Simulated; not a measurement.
**Energy ranking of Mg2Cd3Te structures**

All numbers below come from an electronic-structure code, DFT PBE, scalar-relativistic, plane waves, PAW. All cells share a 420 eV cutoff and Γ-centred k meshes spaced at most about 0.3 Å⁻¹ (about 0.25 or finer for metals, 2π included). No spin polarisation.

Formation energies are uncorrected and refer to the elements' standard structures at the same level.

All energies are static (0 K, no zero-point motion). Only the structures computed here compete, so a lower one can exist. Spin–orbit coupling, which can matter for Te, is left out. The reference form of Te is held partly by dispersion forces, which this level lacks.

Invented guesses were relaxed alike, and ends that match in structure were merged. ΔE counts from the first row. Coordination counts Cd or Mg atoms around Te (for each partner element, those within 1.25 times its shortest distance or 1.15 times the sum of covalent radii, where it is the nearest in units of that sum or under 1.3; the shortest distance is added where it is long for a bond). The ends were matched against large subsets of the Crystallography Open Database and the Materials Project, so a missing match doesn't prove that a structure is unreported.

| # | reached from | type and space group | atoms | Å³/atom | coordination | ΔE (meV/atom) | gap on mesh (eV) | in databases |
| --- | --- | --- | --- | --- | --- | --- | --- | --- |
| 1 | ErCo3Ge2 type (P6mm) | P6mm (No. 183) | 6 | 26.2 | Te 6 | 0 | 0.00 | no match |
| 2 | LaNi3Rh2 type (P6/mmm) | P6/mmm (No. 191) | 6 | 25.9 | Te 6 from 3.4 Å | 22 | 0.00 | no match |
| 3 | random cell | P6/mmm (No. 191) | 6 | 38.4 | Te 2 | 93 | 0.00 | no match |

The lowest: Space group P6mm (No. 183), hexagonal, a = 6.021 Å, c = 5.010 Å. Around Mg lie 6 Cd at 3.02–3.08 Å, 3 Mg at 3.48 Å and 3 Te at 3.66 Å; Cd has 4 Cd at 3.01 Å, 4 Mg at 3.02–3.08 Å and 2 Te at 3.32 Å; Te is surrounded by 6 Cd at 3.32 Å and 6 Mg at 3.66 Å. Its energy over the elements is +0.01 eV/atom. The formation energy is too near zero to say whether this cell lies below the elements. An observed structure of this formula, if there is one, may be missing.

```cif
data_structure
_symmetry_space_group_name_H-M 'P 1'
_symmetry_Int_Tables_number 1
_cell_length_a 6.0208
_cell_length_b 6.0208
_cell_length_c 5.0103
_cell_angle_alpha 90.000
_cell_angle_beta 90.000
_cell_angle_gamma 120.000
_cell_volume 157.29
loop_
_atom_site_label
_atom_site_type_symbol
_atom_site_fract_x
_atom_site_fract_y
_atom_site_fract_z
_atom_site_occupancy
Mg1 Mg 0.66667 0.33333 0.99045 1
Mg2 Mg 0.33333 0.66667 0.99045 1
Cd1 Cd 0.50000 0.50000 0.48279 1
Cd2 Cd 0.50000 0.00000 0.48279 1
Cd3 Cd 0.00000 0.50000 0.48279 1
Te1 Te 0.00000 0.00000 0.76436 1
```

The second: Space group P6/mmm (No. 191), hexagonal, a = 5.928 Å, c = 5.108 Å. Around Mg lie 6 Cd at 3.07 Å, 3 Mg at 3.42 Å and 3 Te at 3.42 Å; Cd is surrounded by 4 Cd at 2.96 Å, 4 Mg at 3.07 Å and 4 Te at 3.91 Å; Te has 6 Mg at 3.42 Å and 12 Cd at 3.91 Å. Counting Cd or Mg atoms around Te, the first has Te 6 and the second has Te 6 from 3.4 Å. Cells relaxed within their symmetry can be saddle points. Some structure types and database cells were kept out of the candidates from the start, so a known form may be missing.
